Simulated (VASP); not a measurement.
# GaCuSe₂: on-the-fly training of a machine-learned force field

GaCuSe₂, I-42d (no. 122), 16 atoms in the cell. PBE, machine-learned force field (on-the-fly training); PAW potentials Se, Ga, Cu (PBE set).

Atoms in the training cell: 16; Temperature the field is meant for (K): 300; Ensemble of the training: NVT, Langevin, temperature ramp.

## Input

INCAR:
```
SYSTEM = GaCuSe2
  PREC = Normal
  ENCUT = 390
  EDIFF = 1E-6
  ISMEAR = 0
  SIGMA = 0.05
  ALGO = Normal
  LREAL = Auto
  LASPH = .TRUE.
  NELM = 80
  NELMIN = 4
  LWAVE = .FALSE.
  LCHARG = .FALSE.
  GGA = PE
  KPAR = 2
  NCORE = 2
  IBRION = 0
  NSW = 3000
  POTIM = 3
  TEBEG = 150
  TEEND = 390
  ISYM = 0
  MDALGO = 3
  LANGEVIN_GAMMA = 10 10 10
  ISIF = 2
  RANDOM_SEED = 187017 0 0
  ML_LMLFF = .TRUE.
  ML_MODE = train
  NWRITE = 0
  ML_MCONF = 600
  ML_MB = 1200
```

KPOINTS:
```
k-points
0
Monkhorst-Pack
  2 2 1
```

POSCAR:
```
GaCuSe2
1.0
    5.619100000000      0.000000000000      0.000000000000
    0.000000000000      5.619100000000      0.000000000000
    0.000000000000      0.000000000000     11.026000000000
Se Ga Cu
8 4 4
Direct
    0.241437083249      0.736478671364      0.373648494710
    0.754489458149      0.262750553282      0.875596987480
    0.243478905655      0.241620220085      0.629074437352
    0.766835995191      0.752912588591      0.118288616013
    0.239767772005      0.766464790329      0.876104021987
    0.731504495285      0.248486303221      0.368670092653
    0.243900545702      0.244789138937      0.121118374542
    0.756528901465      0.749326376410      0.621792501770
    0.504374058051      0.008861084235      0.241059187168
   -0.002741330032      0.489527710601      0.749057744106
   -0.013768241321      0.000220929267      0.499793837796
    0.496750322105      0.488810380611     -0.002155942303
   -0.011653064388      0.485529261844      0.251223212765
    0.488154509392      0.012496265607      0.753899443076
   -0.021332420058      0.002905755755     -0.005995192967
    0.500352980586      0.500465896595      0.489179594840
```

Commands:
```
cat potpaw_PBE.64/Se/POTCAR potpaw_PBE.64/Ga/POTCAR potpaw_PBE.64/Cu/POTCAR > POTCAR
# POSCAR: the crystal's sites, moved at random by about 0.06 A along each axis
mpirun -np 4 vasp_std > vasp.out
cp ML_ABN ../ML_AB.train
```

## Result

- MD steps with a DFT calculation: 149
- MD steps: 3000
- Force error on the training data while learning (meV/Å): 11.5
- Energy error on the training data while learning (meV/atom): 0.149
- Last threshold of the force error (eV/Å): 0.0091

Errors on the training data as learning went on:

| MD step | Energy (meV/atom) | Forces (meV/Å) | Stress (kbar) |
|---|---|---|---|
| 1 | 0.001 | 60.0 | 62.44 |
| 4 | 0.044 | 39.9 | 0.04 |
| 8 | 0.032 | 20.4 | 0.06 |
| 11 | 0.076 | 15.4 | 0.07 |
| 14 | 0.073 | 14.9 | 0.09 |
| 262 | 0.058 | 10.4 | 0.12 |
| 647 | 0.082 | 10.5 | 0.15 |
| 982 | 0.102 | 11.0 | 0.17 |
| 1403 | 0.102 | 11.1 | 0.18 |
| 1977 | 0.120 | 11.4 | 0.18 |
| 2262 | 0.129 | 11.4 | 0.18 |
| 2549 | 0.140 | 11.3 | 0.18 |
| 2828 | 0.133 | 11.5 | 0.18 |
| 3000 | 0.149 | 11.5 | 0.19 |

DFT calculations in each fifth of the run: 40, 23, 24, 28, 34.

ML_LOGFILE:
```
ML_LOGFILE 0.2.5

* MEMORY INFORMATION ********************

Estimated memory consumption for ML force field generation (MB):

Persistent allocations for force field  :    492.4
|
|-- CMAT for basis  :    111.1
|-- SINV for basis  :     18.8
|-- FMAT for basis  :    250.5
|-- DESC for basis  :     19.6
|-- DESC product matrix  :      9.6

Persistent allocations for ab initio data     :      1.0
|
|-- Ab initio data  :      0.9
|-- Ab initio data (new)  :      0.0

Temporary allocations for sparsification  :     86.8
|
|-- SVD matrices  :     86.7

Other temporary allocations  :     71.7
|
|-- Descriptors  :      6.4
|-- Regression  :     59.3
|-- Prediction  :      6.0

Total memory consumption  :    679.5

********************

* MACHINE LEARNING SETTINGS ********************

General settings
------------------------------------------------------------
Machine learning operation mode in strings (supertag)  :         train (I) ML_MODE
Machine learning operation mode  :             0     ML_ISTART
Machine learning force field type  :        kernel     ML_TYPE
Controls the verbosity of the output at each MD step when machine learning is used  :             1     ML_OUTPUT_MODE
[... 435 lines left out ...]

Program part                                         system clock (sec)       cpu time (sec)
---------------------------------------------------|--------------------|-------------------
Setup (file I/O, parameters,...)                   |              0.443 |              0.389
Descriptor and design matrix                       |             25.932 |             25.385
Sparsification of configurations                   |              2.221 |              2.201
Regression                                         |              5.990 |              5.849
Prediction                                         |             64.965 |             63.048
---------------------------------------------------|--------------------|-------------------
TOTAL                                              |             99.551 |             96.872

********************
```

Limits: These errors are on the data that the field was fitted to, not on fresh structures.

VASP 6.6.1 took 920 s on 4 cores (Intel Xeon Platinum 8559C (Emerald Rapids)), a shared host.
